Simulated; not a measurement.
## Li3Bi: the volume at rest

Li3Bi in the D0₃ structure, starting from this typed cell of 18.97 Å³ an atom.

```
Bi Li
1.0
     0.00000    3.36000    3.36000
     3.36000    0.00000    3.36000
     3.36000    3.36000    0.00000
Bi Li
1 3
Direct
  0.00000 0.00000 0.00000
  0.50000 0.50000 0.50000
  0.25000 0.25000 0.25000
  0.75000 0.75000 0.75000
```

Settings of the calculation: k mesh 4×4×4; fixed occupations; no spin. Cell and atoms are relaxed to zero stress with the symmetry kept and no dispersion correction.

Caveats: coarse k mesh.

Q: What volume results under PBE, and how much do the potentials matter?

A: 
```json
{"functional": "PBE", "potentials": "unnamed code hand-made PAW", "cutoff (eV)": "780", "volume (Å³/atom)": "19.01", "change (%)": "0.2"}
{"functional": "PBE", "potentials": "PseudoDojo norm-conserving", "cutoff (eV)": "1007", "volume (Å³/atom)": "19.00", "change (%)": "0.2"}
{"functional": "PBE", "potentials": "norm-conserving", "cutoff (eV)": "1034", "volume (Å³/atom)": "19.01", "change (%)": "0.2"}
```
